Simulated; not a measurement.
**⁷³Ge nuclear quadrupole resonance in Ge2Pt at a changed volume**

Cell: an entry of the Crystallography Open Database (COD), relaxed with PBE at fixed cell and then changed (volume scaled by 0.98, ions relaxed).

Space group Pnnm (No. 58); a = 5.7402, b = 6.1554, c = 2.8944 Å.

| site | Wyckoff | site symmetry | x | y | z |
| --- | --- | --- | --- | --- | --- |
| Ge | 4g | ..m | 0.1651 | 0.6280 | 0.0000 |
| Pt | 2a | ..2/m | 0.0000 | 0.0000 | 0.0000 |

One atom of each set is listed.

Computed with an electronic-structure code: DFT, PBE, plane waves and PAW, scalar-relativistic, 420 eV cutoff, Γ-centred 8×8×16 k-points, Fermi–Dirac smearing 0.05 eV.

⁷³Ge: I = 9/2, Q = -196.0 mb (year-2017 value). Static lattice, zero field.

(1) Predict the zero-field ⁷³Ge lines of each site.

Answers

(1) For I = 9/2 and η = 0 the lines are |C_Q|/24 times 1, 2, 3 and 4; η shifts the lowest up most.

```json
{"site": "Ge", "atoms": "4", "V_zz (10²¹ V/m²)": "9.98", "C_Q (MHz)": "-47.3", "η": "0.55", "line frequencies (MHz)": "3.73, 4.74, 5.55, 7.69"}
```

With no gap above 0.1 eV, as in a metal, the gradients converge slowly in k; expect changes of a tenth or more on a denser mesh. Without spin–orbit coupling the gradients at and beside Pt can be off by some per cent, at some sites by more. At this changed cell the PBE pressure is 9 GPa.

The relaxation (2 steps) took 35 s of wall time (35 s of CPU time) and 1.3 GiB at its peak, on 1 thread of AMD EPYC 9R45 (Zen 5) (x86_64; 16 cores open to the job, memory cap 3.0 GiB, no GPU), a shared host with a load of 0.2 a core.
